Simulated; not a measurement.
The cell is In4P3N, ordered on the zincblende lattice (P-43m) with 8 atoms a cell; cell and atoms were relaxed with r2SCAN. It is cubic, P-43m (No. 215); a = 5.678 Å in the conventional setting, 22.89 Å³ an atom. Around N lie 4 In at 2.25 Å; around In lie 1 N at 2.25 Å and 3 P at 2.54 Å; around P lie 4 In at 2.54 Å.

```cif
data_structure
_symmetry_space_group_name_H-M 'P-43m'
_symmetry_Int_Tables_number 215
_cell_length_a 5.6783
_cell_length_b 5.6783
_cell_length_c 5.6783
_cell_angle_alpha 90.000
_cell_angle_beta 90.000
_cell_angle_gamma 90.000
_cell_volume 183.08
loop_
_atom_site_label
_atom_site_type_symbol
_atom_site_symmetry_multiplicity
_atom_site_Wyckoff_symbol
_atom_site_fract_x
_atom_site_fract_y
_atom_site_fract_z
_atom_site_occupancy
N1 N 1 a 0.00000 0.00000 0.00000 1
In1 In 4 e 0.77145 0.77145 0.77145 1
P1 P 3 c 0.50000 0.50000 0.00000 1
```

The questions ask for values computed with a PAW code on this geometry. The calculation is non-magnetic, and the structure need not be a phase that has been made.

Given (4×4×4 mesh): PBE gives no gap: the lowest nominally empty band dips 0.04 eV below the top of the last filled one (its bottom at R, the top at Γ), so the cell is a metal or semimetal at this level.

Q: How does the gap change from PBE to PBE+SOC (4×4×4)?

A: With PBE+SOC the bands overlap by 0.06 eV (counted from 1, band 72 peaks at Γ and band 73 bottoms out at R): no gap.

Q: How does the gap change from PBE to HSE06 (4×4×4)?

A: HSE06 gives a direct gap of 0.32 eV at Γ.

Q: Roughly how does the cost of the PBE+SOC run (4×4×4) compare with r2SCAN's (4×4×4)?

A: About 3 times as much (100 core-seconds against 30 core-seconds, on 4 threads of Arm Neoverse V1 (shared host)).

Q: What do these levels agree on?

A: The levels disagree on the kind of gap: direct with HSE06; zero gap with r2SCAN; no gap with PBE, PBE+SOC.

Only the levels marked +SOC include spin-orbit coupling.

The meshes of the hybrids are coarse, so their gaps aren't converged to the digits shown.
